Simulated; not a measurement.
The calculation used an electronic-structure code, DFT PBE, scalar-relativistic, plane waves, PAW. Settings: cutoff 420 eV, Γ-centred meshes spaced at most about 0.3 Å⁻¹, and about 0.25 Å⁻¹ or finer for metals (2π included), Gaussian smearing. No spin polarisation.

These are static total energies at zero pressure.

Two forms of Li4TaO were relaxed alike.

A.

Space group P6/mmm (No. 191). a = 3.210 Å, b = 3.210 Å, c = 7.325 Å, α = 90.00°, β = 90.00°, γ = 120.00°
| atom | site | symmetry | x | y | z |
| --- | --- | --- | --- | --- | --- |
| Li | 4h | 3m. | 0.6667 | 0.3333 | 0.3334 |
| Ta | 1a | 6/mmm | 0.0000 | 0.0000 | 0.0000 |
| O | 1b | 6/mmm | 0.0000 | 0.0000 | 0.5000 |

B.

Space group I422 (No. 97). a = 7.379 Å, b = 7.379 Å, c = 3.885 Å, α = 90.00°, β = 90.00°, γ = 90.00°
```
atom  site  symmetry       x       y       z
  Li    8j       ..2  0.1507  0.6507  0.2500
  Ta    2b       422  0.0000  0.0000  0.5000
   O    2a       422  0.0000  0.0000  0.0000
```

Problem. Which would you expect to be lower, and how large is the difference?

Solution. B is lower, by 197 meV/atom. A has space group P6/mmm (No. 191), 10.9 Å³/atom and no gap on its mesh; B has space group I422 (No. 97), 17.6 Å³/atom and no gap. Counting Li or Ta atoms around O (for each partner element, those within 1.25 times its shortest distance or 1.15 times the sum of covalent radii, where it is the nearest in units of that sum or under 1.3), A has O 12 and B has O 2. The lower one is the more open, so pressure narrows the difference. Both come from invented guesses. The lowest form computed isn't among them: it has space group P4/mmm (No. 123), 15.7 Å³/atom and lies 127 meV/atom below the best shown.

These runs have no spin–orbit coupling, which can matter for Ta. A magnetic state wasn't ruled out in cells without spin, among them P6/mmm, I422. Cells relaxed within their symmetry can be saddle points. Some candidate types were left out of the draw beforehand, so a known form may be missing.
